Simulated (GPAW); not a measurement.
Runs of GPAW 26.7.0 on CrBr2. The structure is trigonal, space group P-3m1 (No. 164). Conventional cell: a = 3.935 Å, b = 3.935 Å, c = 6.347 Å, α = 90.00°, β = 90.00°, γ = 120.00°. Cr (site symmetry -3m) has 6 Br at 2.78 Å as nearest neighbours. Around Br (site symmetry 3m) lie 3 Cr at 2.78 Å. Measurements of this composition are mostly on another form, of space group No. 12.

| level | spin | U | fixed moment (μB) | gap on the mesh (eV) | pressure (GPa) | moment (μB) | largest force (eV/Å) |
| --- | --- | --- | --- | --- | --- | --- | --- |
| r2SCAN | collinear, ferromagnetic start | - | 3.0 | - | -7.1 | 3.00 | (a) |
| PBE | collinear, ferromagnetic start | - | 4.0 | - | -3.8 | 4.00 | 0.83 |
| PBE | collinear, random start | - | - | none | -3.8 | 4.00 | 0.83 |
| PBE | collinear, ferromagnetic start | - | - | none | -3.8 | 4.00 | 0.83 |
| r2SCAN+U | collinear, zero start | Cr d U = 8 eV | 0.0 | - | -2.5 | 0.00 | 0.74 |

Alike in all rows: task single point; potentials or basis GPAW PAW data sets (gpaw-data 1.2.1), pw; cell as given; k mesh 6 × 6 × 3; cutoff (eV) 600; smearing gaussian 0.05 eV.

Q: Estimate the missing entries.

A: (a) 1.24.

Caveats: the total moment is fixed, so each spin has its own Fermi level (some runs); this functional lacks dispersion, which binds the layers, so the pressure and a relaxed spacing across them are unreliable (some runs); the PAW data sets were made with another functional, which shifts forces and pressure a little (some runs); semilocal functionals often make such compounds metallic where correlation or magnetic order opens a gap, which also shifts bond lengths (some runs); the run has no moments, though such compounds are often magnetic (some runs); a magnetic state may lie lower (some runs).

A k mesh can miss the band edges, and the runs leave out spin-orbit coupling on Br.

A gap of «none» marks a metal or a gap under the smearing width.

Wall-clock times with 3 atoms in the input: PBE single point (3 runs), 35 to 41 s each; r2SCAN single point, 2.3 min; r2SCAN+U single point, 2.7 min. They ran on one thread of Arm Neoverse V2. The times give a sense of scale, and aren't a controlled comparison. The hosts were shared with other jobs.
